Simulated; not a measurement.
An input:

```yaml
crystal:
  lattice:
    - [2.3550855535, 0.0, 0.0]
    - [0.0, 2.3550855535, 0.0]
    - [0.0, 0.0, 2.3550855535]
  atoms:
    - { symbol: Ni, position: [0.0, 0.0, 0.0], spin: 0.661 }
hamiltonian:
  xc: rpbe
  pseudopotentials:
    kind: paw
    paw:
      Ni: "pseudopotentials/Ni.paw"
basis:
  ecutwfc: 420
  fft_grid_basis: typed
kpoints:
  mp_grid: { grid: [15, 15, 15], shift: [0, 0, 0] }
magnetization:
  spin_polarized: true
scf:
  occupations: { method: fermi_dirac, width: 0.05 }
  lower_state_search: "off"
output:
  stress: true
```

Output

```
Engine: dft, aarch64-unknown-linux-gnu
Pseudopotentials: kind: paw
Pseudopotential: Ni, paw, valence charge 18, recommended cutoff 420 eV (normal) 
Functional definition: RPBE
  parameter kappa = 0.804
  parameter beta = 0.06672455060314922
  exchange = rpbe_x(kappa = kappa, mu = beta*pi^2/3)
  correlation = pbe_c(beta = beta)
Crystal: 1 atoms, lattice volume = 13.062 Å³
Basis set: ecut = 420 eV, 251 PW (Γ)
Bands: 14, of which v1, the nominal top of the filled ones, is band 9 counted from 1 (8 counted from 0)
Symmetry: 48 space group operations
Space group: Pm-3m (ITA 221), of the structure as read, at distance tolerance 2.4e-5 Å
Magnetic group: BNS 221.92 (UNI 1594), of the structure as read, at distance tolerance 2.4e-5 Å
k-points: 120 of 3375
Non-local potential: Ni, projectors of the file, l = 0: 3, l = 1: 2, l = 2: 3, l = 3: 1
PAW form: soft (Blöchl's): semilocal exchange-correlation on the pseudo side does not see the compensation charge
PAW frozen core: Ni, regenerated for the run's functional, and the local potential with it (the file was generated under x = pbe(κ = 0.804, μ = 0.2195149727645171), c = pbe(β = 0.06672455060314922))
PAW one-centre angular grid: Ni, 590 points (default); XC on 64 Gauss nodes
Initial density: superposition of atomic densities (chi_scale 0.1, normalization cell)
Starting moments: Σ|m| = 0.661 μB on 1 of 1 site
Initial wavefunctions: pseudopotential atomic-orbital guess
Functional: x = rpbe, c = pbe(β = 0.06672455060314922)
SCF iter   1: F=—  HF=-5844.173561 eV  |F-HF|=—  |Δ(HF+E_count)|=         —  Δρ=5.47e-2 (↑5.47e-2 ↓5.45e-2)  dr2=9.21e-1  dr2_m=2.26e-3  M=0.565 μB ∫|m|=0.568 μB  β_m=0.30  ethr=3.10e-3  ⟨swp⟩=5.7  Hψ=17390  notcnv=0
SCF iter   2: F=—  HF=-5844.076463 eV  |F-HF|=—  |Δ(HF+E_count)|=   9.71e-2  Δρ=1.52e-2 (↑1.52e-2 ↓9.89e-3)  dr2=5.80e-2  dr2_m=2.17e-3  M=0.575 μB ∫|m|=0.588 μB  β_m=0.30  ethr=3.10e-3  ⟨swp⟩=2.9  Hψ=7260  notcnv=0  defer=106
SCF iter   3: F=—  HF=-5844.065553 eV  |F-HF|=—  |Δ(HF+E_count)|=   1.09e-2  Δρ=1.11e-2 (↑1.11e-2 ↓5.86e-3)  dr2=2.72e-2  dr2_m=1.71e-3  M=0.576 μB ∫|m|=0.595 μB  β_m=1.00  ethr=3.22e-4  ⟨swp⟩=2.0  Hψ=4216  notcnv=0  defer=106
SCF iter   4: F=—  HF=-5844.052489 eV  |F-HF|=—  |Δ(HF+E_count)|=   1.31e-2  Δρ=5.38e-3 (↑7.46e-4 ↓5.38e-3)  dr2=1.82e-3  dr2_m=7.92e-4  M=0.579 μB ∫|m|=0.614 μB  β_m=1.00  ethr=1.51e-4  ⟨swp⟩=2.2  Hψ=4747  notcnv=0  defer=106
SCF iter   5: F=—  HF=-5844.054425 eV  |F-HF|=—  |Δ(HF+E_count)|=   1.94e-3  Δρ=3.13e-3 (↑1.01e-3 ↓3.13e-3)  dr2=9.95e-4  dr2_m=1.51e-4  M=0.582 μB ∫|m|=0.623 μB  β_m=1.00  ethr=1.01e-5  ⟨swp⟩=2.5  Hψ=5045  notcnv=0  defer=106
SCF iter   6: F=—  HF=-5844.056249 eV  |F-HF|=—  |Δ(HF+E_count)|=   1.82e-3  Δρ=1.06e-3 (↑6.58e-4 ↓1.06e-3)  dr2=2.76e-5  dr2_m=8.27e-5  M=0.586 μB ∫|m|=0.629 μB  β_m=0.30  ethr=5.53e-6  ⟨swp⟩=2.0  Hψ=5272  notcnv=0  defer=106
Mixer restart at iter 6: flushing history
spin-set hold released at iteration 6 (site moments contracting): the magnetisation degrees of freedom join the quasi-Newton model from the next iteration; the mixer history was flushed
SCF iter   7: F=—  HF=-5844.056894 eV  |F-HF|=—  |Δ(HF+E_count)|=   6.45e-4  Δρ=1.33e-3 (↑1.16e-3 ↓1.33e-3)  dr2=8.77e-6  dr2_m=1.82e-4  M=0.590 μB ∫|m|=0.633 μB  β_m=0.49  ethr=1.53e-7  ⟨swp⟩=2.3  Hψ=4864  notcnv=0  defer=106
SCF iter   8: F=—  HF=-5844.057706 eV  |F-HF|=—  |Δ(HF+E_count)|=   8.12e-4  Δρ=2.51e-3 (↑1.22e-3 ↓2.51e-3)  dr2=1.36e-4  dr2_m=4.06e-4  M=0.606 μB ∫|m|=0.651 μB  β_m=0.82  ethr=4.87e-8  ⟨swp⟩=2.1  Hψ=5542  notcnv=0  defer=106
SCF iter   9: F=—  HF=-5844.057938 eV  |F-HF|=—  |Δ(HF+E_count)|=   2.32e-4  Δρ=2.99e-3 (↑2.99e-3 ↓5.12e-4)  dr2=8.26e-4  dr2_m=2.07e-4  M=0.613 μB ∫|m|=0.659 μB  β_m=0.26  ethr=4.87e-8  ⟨swp⟩=3.1  Hψ=6496  notcnv=0  defer=106
SCF iter  10: F=—  HF=-5844.057813 eV  |F-HF|=—  |Δ(HF+E_count)|=   1.24e-4  Δρ=9.40e-4 (↑9.34e-4 ↓9.40e-4)  dr2=3.03e-7  dr2_m=1.05e-4  M=0.621 μB ∫|m|=0.668 μB  β_m=0.67  ethr=4.87e-8  ⟨swp⟩=2.4  Hψ=5870  notcnv=0  defer=106
SCF iter  11: F=—  HF=-5844.057899 eV  |F-HF|=—  |Δ(HF+E_count)|=   8.57e-5  Δρ=3.27e-4 (↑1.64e-4 ↓3.27e-4)  dr2=9.68e-7  dr2_m=6.66e-6  M=0.639 μB ∫|m|=0.688 μB  β_m=0.92  ethr=5.56e-10  ⟨swp⟩=5.2  Hψ=13116  notcnv=0
SCF iter  12: F=—  HF=-5844.057909 eV  |F-HF|=—  |Δ(HF+E_count)|=   9.89e-6  Δρ=1.50e-4 (↑1.50e-4 ↓1.06e-4)  dr2=1.60e-7  dr2_m=1.94e-6  M=0.643 μB ∫|m|=0.692 μB  β_m=0.96  ethr=1.69e-9  ⟨swp⟩=2.1  Hψ=5745  notcnv=0  defer=106
iter 13 did not close the SCF: its close was put off for a magnetic moment that had not settled (scf_convergence_deferred on its scf_iter line)
SCF iter  13: F=-5844.057910 eV  HF=-5844.057910 eV  |F-HF|=3.11e-8  |Δ(HF+E_count)|=   1.01e-6  Δρ=2.59e-5 (↑5.58e-6 ↓2.59e-5)  dr2=3.17e-8  dr2_m=2.66e-8  M=0.645 μB ∫|m|=0.695 μB  β_m=0.93  ethr=5.56e-10  ⟨swp⟩=4.2  Hψ=11036  notcnv=0
SCF iter  14: F=-5844.057910 eV  HF=-5844.057910 eV  |F-HF|=2.64e-11  |Δ(HF+E_count)|=   1.17e-9  Δρ=1.16e-6 (↑1.16e-6 ↓9.32e-7)  dr2=4.39e-12  dr2_m=1.31e-10  M=0.645 μB ∫|m|=0.695 μB  ethr=1.76e-10  ⟨swp⟩=2.4  Hψ=10420  notcnv=0
SCF 1 converged in 14 iterations: F = -5844.057910 eV  dr2 = 4.39e-12
SCF converged after 14 iterations
Magnetization: 0.6452 μB (9.3226 up, 8.6774 down)
Absolute magnetization: 0.6952 μB (∫|ρ↑−ρ↓|, with the PAW one-centre terms)
Spin contamination: 0.0047 ħ² per cell (⟨S²⟩ above its minimum at these occupations)
Per-site moments (μB) at R_I (Å): [(0.6679058023771344, 0.97147279081875)]
Free energy (F): -5844.057910 eV
Harris-Foulkes:  -5844.057910 eV  (|F-HF|=2.64e-11)
Internal energy: -5844.039651 eV  (E = F + TS)
E sigma→0 (E₀):  -5844.048781 eV
Entropy (-TS):   -0.018259 eV (-18.259 meV/atom)
Fermi energy:    14.511482 eV
--- Per-component energies (eV) ---
  E_band       = -345.307491
  E_kinetic    = 281.447621
  E_local      = -3837.524780  (includes V_loc(G=0)·N_el)
  E_nonlocal   = 639.264870
  E_hartree    = 1604.847529
  E_xc         = -83.503160
  E_vxc        = -107.426099  (∫ρ·V_xc dr)
  E_paw        = -1638.148292  (= ΣΔE_a)
  E_vpaw       = -530.764588  (= ΣTr[D̂ρ^β])
  E_aug_tail   = 0.000595  (compensation charges beyond the density's cutoff)
  E_ewald      = -2810.379690
  E_core_change = -0.044345  (= ΣΔE_core)
  E_smearing   = -0.018259  (= −TS)
  E_closure    = -0.000000  (closes the sum)
  Σ components = -5844.057910   (vs F -5844.057910, Δ=0.00e0)
--- Stress (GPa, compression-positive) ---
        0.377874       0.000000       0.000000
        0.000000       0.377874       0.000000
        0.000000       0.000000       0.377874
  P = ⅓ Tr σ = 0.3779 GPa (3.779 kbar)
```

Cost: the RPBE equation of state behind this took 2.4 s (wall time) on 2 threads (processor not recorded). The program was a development build.
